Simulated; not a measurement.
An input:

```yaml
crystal:
  lattice:
    - [14.0, 0.0, 0.0]
    - [0.0, 14.4, 0.0]
    - [0.0, 0.0, 14.8]
  atoms:
    - { symbol: Re, position: [0.5, 0.5, 0.5], spin: 5.0 }
  symmetry: { detect: false, time_reversal: true }
hamiltonian:
  xc: blyp
  pseudopotentials:
    kind: paw
    paw:
      Re: "pseudopotentials/Re.paw"
basis:
  ecutwfc: 420
  fft_grid_basis: typed
kpoints:
  mp_grid: { grid: [1, 1, 1], shift: [0, 0, 0] }
magnetization:
  spin_polarized: true
scf:
  occupations: { method: fermi_dirac, width: 0.01 }
```

Terminal output

```
Engine: dft, aarch64-unknown-linux-gnu
Pseudopotentials: kind: paw
Pseudopotential: Re, paw, valence charge 15, recommended cutoff 420 eV (normal) 
Functional definition: BLYP
  parameter beta = 0.0042
  parameter a = 0.04918
  parameter b = 0.132
  parameter c = 0.2533
  parameter d = 0.349
  exchange = b88_x(beta = beta)
  correlation = lyp_c(a = a, b = b, c = c, d = d)
Crystal: 1 atoms, lattice volume = 2983.680 Å³
Basis set: ecut = 420 eV, 58327 PW (Γ), exchange–correlation on 192×200×200 points (8 copies of the dense FFT grid, shifted against one another)
Bands: 14, of which v1, the nominal top of the filled ones, is band 8 counted from 1 (7 counted from 0)
Symmetry: 1 space group operations
k-points: 1
Non-local potential: Re, projectors of the file, l = 0: 3, l = 1: 2, l = 2: 2, l = 3: 1
PAW form: soft (Blöchl's): semilocal exchange-correlation on the pseudo side does not see the compensation charge
PAW frozen core: Re, regenerated for the run's functional, and the local potential with it (the file was generated under x = pbe(κ = 0.804, μ = 0.2195149727645171), c = pbe(β = 0.06672455060314922))
PAW one-centre angular grid: Re, 590 points (default); XC on 64 Gauss nodes
Initial density: superposition of atomic densities (neutral atoms: chi_scale 0, normalization atom)
Starting moments: Σ|m| = 5 μB on 1 of 1 site
Initial wavefunctions: pseudopotential atomic-orbital guess
Functional: x = b88, c = lyp
iter 1 solved again at ethr=1.17e-4 eV; its pass at ethr=3.10e-3 eV (dr2=1.75e-2 eV) is discarded
SCF iter   1: F=—  HF=-10885.887348 eV  |F-HF|=—  |Δ(HF+E_count)|=         —  Δρ=7.49e-4 (↑7.49e-4 ↓3.74e-4)  dr2=1.90e-2  dr2_m=7.00e-3  M=5.000 μB ∫|m|=5.012 μB  β_m=0.30  ethr=1.17e-4  ⟨swp⟩=2.0  Hψ=241  notcnv=0
Mixer restart at iter 1: flushing history
spin=Collinear: Resta preconditioning applied to the charge; magnetization (m = ρ↑ − ρ↓) channel mixes plain (no charge-response kernel on spin).
SCF iter   2: F=—  HF=-10885.897628 eV  |F-HF|=—  |Δ(HF+E_count)|=   1.03e-2  Δρ=4.63e-4 (↑4.63e-4 ↓2.39e-4)  dr2=3.33e-3  dr2_m=3.08e-3  M=5.000 μB ∫|m|=5.012 μB  β_m=0.44  ethr=1.17e-4  ⟨swp⟩=2.0  Hψ=42  notcnv=0
SCF iter   3: F=—  HF=-10885.906172 eV  |F-HF|=—  |Δ(HF+E_count)|=   8.54e-3  Δρ=1.72e-4 (↑1.72e-4 ↓1.03e-4)  dr2=1.19e-4  dr2_m=4.91e-4  M=5.000 μB ∫|m|=5.012 μB  β_m=0.62  ethr=2.22e-5  ⟨swp⟩=2.5  Hψ=51  notcnv=0
SCF iter   4: F=—  HF=-10885.907345 eV  |F-HF|=—  |Δ(HF+E_count)|=   1.17e-3  Δρ=9.78e-6 (↑9.78e-6 ↓6.02e-6)  dr2=5.16e-6  dr2_m=7.09e-7  M=5.000 μB ∫|m|=5.013 μB  β_m=0.62  ethr=7.96e-7  ⟨swp⟩=2.5  Hψ=55  notcnv=0
SCF iter   5: F=—  HF=-10885.907343 eV  |F-HF|=—  |Δ(HF+E_count)|=   2.47e-6  Δρ=2.20e-6 (↑1.11e-6 ↓2.20e-6)  dr2=6.19e-8  dr2_m=6.15e-8  M=5.000 μB ∫|m|=5.013 μB  β_m=0.81  ethr=3.44e-8  ⟨swp⟩=2.0  Hψ=42  notcnv=0
iter 6 did not close the SCF: its close was put off for the exchange–correlation potential of the local minority spin (scf_convergence_deferred on its scf_iter line)
SCF iter   6: F=-10885.907343 eV  HF=-10885.907343 eV  |F-HF|=2.56e-8  |Δ(HF+E_count)|=   3.70e-8  Δρ=3.74e-7 (↑3.74e-7 ↓2.41e-7)  dr2=3.27e-8  dr2_m=5.86e-10  M=5.000 μB ∫|m|=5.013 μB  β_m=0.62  ethr=4.13e-10  ⟨swp⟩=1.0  Hψ=77  notcnv=0
SCF iter   7: F=-10885.907343 eV  HF=-10885.907343 eV  |F-HF|=7.46e-11  |Δ(HF+E_count)|=   9.07e-9  Δρ=6.50e-8 (↑6.50e-8 ↓4.73e-8)  dr2=2.00e-10  dr2_m=2.44e-11  M=5.000 μB ∫|m|=5.013 μB  ethr=2.18e-10  ⟨swp⟩=1.0  Hψ=71  notcnv=0
SCF 1 converged in 7 iterations: F = -10885.907343 eV  dr2 = 2.00e-10
iteration 7: the least curvature of the free energy that was read at this close is 0.701 (0.820 in the run's own bands): not negative
SCF converged after 7 iterations
Magnetization: 5.0000 μB (10.0000 up, 5.0000 down)
Absolute magnetization: 5.0129 μB (∫|ρ↑−ρ↓|, with the PAW one-centre terms)
Spin contamination: 0.0090 ħ² per cell (⟨S²⟩ above its minimum at these occupations)
Per-site moments (μB) at R_I (Å): [(5.000028788145932, 5.775)]
Free energy (F): -10885.907343 eV
Harris-Foulkes:  -10885.907343 eV  (|F-HF|=7.46e-11)
Internal energy: -10885.907343 eV  (E = F + TS)
E sigma→0 (E₀):  -10885.907343 eV
Fermi energy:    -4.130389 eV
--- Per-component energies (eV) ---
  E_band       = -485.533346
  E_kinetic    = 526.860815
  E_local      = -3504.305421  (includes V_loc(G=0)·N_el)
  E_nonlocal   = 59.409843
  E_hartree    = 1434.043532
  E_xc         = -391.876465
  E_vxc        = -288.211104  (∫ρ·V_xc dr)
  E_paw        = -8691.186543  (= ΣΔE_a)
  E_vpaw       = -147.374068  (= ΣTr[D̂ρ^β])
  E_aug_tail   = -0.000079  (compensation charges beyond the density's cutoff)
  E_ewald      = -319.019804
  E_core_change = 0.166779  (= ΣΔE_core)
  E_smearing   = -0.000000  (= −TS)
  E_closure    = -0.000000  (closes the sum)
  Σ components = -10885.907343   (vs F -10885.907343, Δ=0.00e0)
--- Band table (eV) ---
  k-point 0 ↑: bands = ["-85.2224", "-47.2810", "-47.2810", "-47.2809", "-6.1196", "-5.8957", "-5.8957", "-5.8957", "-5.8957", "-5.8957", "-1.2498", "-1.2491", "-1.2482", "-0.0324"]
  k-point 0 ↓: bands = ["-83.3507", "-44.8992", "-44.8992", "-44.8992", "-4.8218", "-3.4229", "-3.4229", "-3.4229", "-3.4229", "-3.4229", "-0.8034", "-0.8018", "-0.7997", "0.0039"]
```

Cost: the run behind this took 38 s (wall time) on 2 threads (processor not recorded). The program was a development build.
